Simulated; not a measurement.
All numbers below come from DFT PBE, scalar-relativistic, plane waves, PAW. Settings: cutoff 420 eV, Γ-centred meshes spaced at most about 0.3 Å⁻¹ (2π included), Gaussian smearing. No spin polarisation.

Temperature and zero-point effects are left out.

Compare these two cells of Ga2SnSe4, each relaxed at this level.

A. Space group I-4 (No. 82), tetragonal, a = 6.682 Å, c = 8.778 Å. Around Ga on its first site lie 4 Se at 2.44 Å; Ga on its second site is surrounded by 4 Se at 2.45 Å; Sn is surrounded by 4 Se at 3.02 Å and 4 Se at 3.65 Å; Se is surrounded by 2 Ga at 2.44–2.45 Å and 1 Sn at 3.02 Å.

B. Space group P-42m (No. 111), tetragonal, a = 5.568 Å, c = 6.912 Å. Ga has 4 Se at 2.47 Å; around Sn lie 4 Se at 2.91 Å; Se is surrounded by 2 Ga at 2.47 Å and 1 Sn at 2.91 Å.

Question: Which is lower in energy, and by how much?

Answer: A is lower, by 52 meV/atom. A has space group I-4 (No. 82), 28.0 Å³/atom and a gap of 1.34 eV on its mesh; B has space group P-42m (No. 111), 30.6 Å³/atom and a gap of 0.28 eV. Counting Se atoms around Ga and Sn (those within 1.25 times the shortest such distance or 1.15 times the sum of covalent radii, 1.27 where that leaves under three; a plus sign parts nearer from farther groups), A has Ga 4, Sn 4+4 and B has Ga 4, Sn 4. The denser one is the lower, and pressure would at first widen the difference. Both come from invented guesses. The lowest form computed isn't among them: it has space group I422 (No. 97), 26.4 Å³/atom and lies 9 meV/atom below the best shown.

Kohn–Sham gaps at this level usually fall short of measured ones. Cells relaxed within their symmetry can be saddle points. Some candidate types were left out of the draw beforehand, so a known form may be missing.
